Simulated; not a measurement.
## Which of these structures of ZrSe2 lies lowest?

Theory: DFT, PBE, all-electron LAPW, scalar-relativistic.

Each cell is taken as listed (from a database or a relaxation; residual pressures are under 0.6 GPa and forces under 0.08 eV/Å), on meshes of about 0.2 Å⁻¹ spacing; energies are extrapolated to zero smearing, with no zero-point or thermal terms. Other structures, the observed one among them, may be missing from this set and lie lower. No run is spin-polarised.

Q: Order the structures by energy per atom, lowest first, and give the differences.
A.
Space group P-3m1 (No. 164). a = 3.797 Å, b = 3.797 Å, c = 6.793 Å, α = 90.00°, β = 90.00°, γ = 120.00°
```json
{"atom": "Zr", "site": "1a", "symmetry": "-3m.", "x": "0.0000", "y": "0.0000", "z": "0.0000"}
{"atom": "Se", "site": "2d", "symmetry": "3m.", "x": "0.3333", "y": "0.6667", "z": "0.2332"}
```
(CdI2 type, relaxed by us; 11×11×6 mesh on the primitive cell, smearing 0.08 eV, P = 0.0 GPa)
B.
```
Zr Se
1.0
     0.00000    3.29840    3.29840
     3.29840    0.00000    3.29840
     3.29840    3.29840    0.00000
Zr Se
1 2
Cartesian
  0.0000 0.0000 0.0000
  1.6492 1.6492 1.6492
  4.9476 4.9476 4.9476
```
(fluorite type, relaxed by us; 10×10×10 mesh on the primitive cell, smearing 0.05 eV, P = 0.0 GPa)

A: A (0 meV/atom), B (335 meV/atom).

Timing: of two timed runs behind this (inputs of 3 atoms), the shorter took 23 s of wall time and the longer 30 s, on one thread (processor not recorded). The program was a development build.
